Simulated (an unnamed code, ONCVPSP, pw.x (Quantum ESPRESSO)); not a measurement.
pw.x on diamond W: one setting changed

Potential: optimised norm-conserving Vanderbilt (ONCV), ONCVPSP 4.0.1, PBEsol; core [Kr] 4d10 4f14, reference 5s2 5p6 5d4 6s2; waves: 5s+6s: rc 1.65 bohr, ncon 4, nbas 7, qcut 8.8 1/bohr, 2 projectors; 5p: rc 1.55 bohr, ncon 4, nbas 9, qcut 10.2 1/bohr, 2 projectors, debl 3.3 Ha; 5d: rc 1.55 bohr, ncon 5, nbas 9, qcut 9.9 1/bohr, local; local part: the d channel; core correction: Teter function, fcfact 3.25, rcfact 1.

The reference run (k-mesh 8³, cutoffs 90/360 Ry, Fermi–Dirac 0.01 Ry, mixing_beta 0.4, conv_thr 1e-9, no spin) gives -1.50 GPa at 23.915 Å³/atom, where all-electron LAPW gives -0.12 GPa. This run, with its own iteration cap, changes ecutwfc (ecutrho with it) to 5, a wrong or extreme entry chosen on purpose.

```
&control
  calculation='scf', prefix='x', pseudo_dir='./', outdir='./tmp', tstress=.true., disk_io='none'
/
&system
  ibrav=0, nat=2, ntyp=1, ecutwfc=5, ecutrho=20, nbnd=23,
  occupations='smearing', smearing='fd', degauss=0.01
/
&electrons
  conv_thr=1e-09, mixing_beta=0.4, electron_maxstep=70
/
ATOMIC_SPECIES
W 1.0 W.UPF
CELL_PARAMETERS angstrom
  0.00000000 2.88108980 2.88108980
  2.88108980 0.00000000 2.88108980
  2.88108980 2.88108980 0.00000000
ATOMIC_POSITIONS crystal
W 0.0000 0.0000 0.0000
W 0.2500 0.2500 0.2500
K_POINTS automatic
8 8 8 0 0 0
```

```bash
pw.x < W.scf.in > W.scf.out
```

Question: How does the run end?

Answer: It converges in 10 iterations; the free energy moves by +231.56 eV/atom and the pressure by -1491.26 GPa. The result is not a property of the crystal.

```
Message from routine setup:
     using ibrav=0 with symmetry is DISCOURAGED, use correct ibrav instead
     lattice parameter (alat)  =       7.6996  a.u.
     unit-cell volume          =     322.7728 (a.u.)^3
     number of electrons       =        28.00
     number of Kohn-Sham states=           23
     kinetic-energy cutoff     =       5.0000  Ry
     charge density cutoff     =      20.0000  Ry
     scf convergence threshold =      1.0E-09
     Exchange-correlation= PBESOL
     number of k points=    29  Fermi-Dirac smearing, width (Ry)=  0.0100
     negative rho (up, down):  1.659E-01 0.000E+00
     iteration #  1     ecut=     5.00 Ry     beta= 0.40
     negative rho (up, down):  9.031E-03 0.000E+00
     total energy              =    -247.77598298 Ry
     estimated scf accuracy    <      14.32145985 Ry
     iteration #  2     ecut=     5.00 Ry     beta= 0.40
     total energy              =    -245.47960679 Ry
     estimated scf accuracy    <       3.97283401 Ry
     iteration #  3     ecut=     5.00 Ry     beta= 0.40
     total energy              =    -245.51986259 Ry
     estimated scf accuracy    <       0.21264803 Ry
     [... 4 iterations left out ...]
     iteration #  8     ecut=     5.00 Ry     beta= 0.40
     total energy              =    -245.52894488 Ry
     estimated scf accuracy    <       0.00000006 Ry
     iteration #  9     ecut=     5.00 Ry     beta= 0.40
     total energy              =    -245.52894496 Ry
     estimated scf accuracy    <          8.6E-09 Ry
     iteration # 10     ecut=     5.00 Ry     beta= 0.40
     the Fermi energy is    18.1127 ev
!    total energy              =    -245.52894499 Ry
     estimated scf accuracy    <          1.8E-11 Ry
     smearing contrib. (-TS)   =      -0.00531336 Ry
     The total energy is F=E-TS. E is the sum of the following terms:
     one-electron contribution =     -45.12807142 Ry
     hartree contribution      =      26.65004206 Ry
     xc contribution           =     -33.12180066 Ry
     ewald contribution        =    -193.92380162 Ry
     convergence has been achieved in  10 iterations
          total   stress  (Ry/bohr**3)                   (kbar)     P=   -14927.57
     Message from routine punch:
     Nothing written, as per user request (disk_io='none')
```

The run took about 1.3 s on one core of a shared host (Intel(R) Xeon(R) 6975P-C, 192 threads, 1512 GiB, load 128).

The version of Quantum ESPRESSO was 7.5.
